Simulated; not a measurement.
## CdS with Ag replacing Cd — gradients around a point defect

Defect: Ag replacing Cd, cell charge -1, 54 atoms; a supercell of CdS (zinc blende type, F-43m) built from an entry of the Crystallography Open Database (COD), with the ions relaxed around the defect (PBE).

Space group F-43m (No. 216); a = 17.4990 Å.

```csv
site,Wyckoff,site symmetry,x,y,z
Ag,4a,-43m,0.0000,0.0000,0.0000
Cd2,48h,..m,0.1653,0.9983,0.1653
Cd5,16e,.3m,0.3329,0.8329,0.1671
Cd9,16e,.3m,0.6664,0.6664,0.3336
Cd15,24f,2.mm,0.5000,0.6674,0.5000
S28,16e,.3m,0.0829,0.9171,0.0829
S29,24g,2.mm,0.2500,0.9170,0.2500
S33,48h,..m,0.5835,0.7505,0.4165
S41,16e,.3m,0.4166,0.5834,0.4166
S54,4c,-43m,0.7500,0.2500,0.7500
```

One atom of each set is listed; the run and its k-mesh use a cell of 54 atoms with edges of 12.37, 12.37, 12.37 Å.

The numbers come from a DFT calculation (r2SCAN, plane waves and PAW, scalar-relativistic, 500 eV cutoff, Γ-centred 2×2×2 k-points, Fermi–Dirac smearing 0.01 eV, cell charge -1).

C_Q = eQV_zz/h, which is 24.18 MHz for Q = 1 b and V_zz = 10²¹ V/m²; η = (V_xx − V_yy)/V_zz.

Moments used: Q(33S) = -69.40 mb. A dash for C_Q marks nuclei without such a moment.

(1) What gradients do the nuclei at and around the defect feel?

Results:

(1) The run is not spin-polarised.

| site | atoms alike | distance (Å) | V_zz (10²¹ V/m²) | η | C_Q (MHz) |
| --- | --- | --- | --- | --- | --- |
| Ag | 1 | 0.00 | 0.00 | – | – |
| S28 | 4 | 2.51 | -3.18 | 0.00 | 5.33 |
| Cd2 | 12 | 4.09 | -3.35 | 0.23 | – |
| S33 | 12 | 4.83 | -0.35 | 0.88 | 0.590 |
| Cd15 | 6 | 5.82 | 0.62 | 0.96 | – |
| S29 | 6 | 6.36 | -0.48 | 0.85 | 0.803 |
| Cd9 | 4 | 7.14 | 0.52 | 0.00 | – |
| Cd5 | 4 | 7.14 | 0.76 | 0.00 | – |
| S41 | 4 | 7.58 | -0.10 | 0.00 | 0.176 |
| S54 | 1 | 7.58 | 0.00 | – | 0 |

In the pure host every site is cubic and has no gradient, so all of these come from the defect and its images.

The impurity has 4 S at 2.51 Å.

The defect repeats with the cell of 54 atoms, so it feels its images. S29, Cd9, Cd5, S41 and S54 lie about as near to a second image as to the first, so V_zz and η there (zeros too) aren't those beside a lone defect. The relaxation keeps the site symmetry -43m of the start, so the impurity can't leave its site; a start off the site could end lower. A uniform background compensates the cell's charge. Without spin–orbit coupling (the program notes it for Ag and Cd) the gradients can shift by some per cent, and by up to a factor of two as the program warns. Where η is near 1 the sign of V_zz means little.

Time and hardware: the run behind this (54 atoms in its input) took 1.7 min on 4 threads of Arm Neoverse V2, with a peak memory of 6.4 GiB. The command was `dft run input.yaml --threads 4 --pin off --max-ram 8192MiB --backend cpu --events-out ev --progress --plain --runs-dir out`. The machine was shared, and the program was a development build.
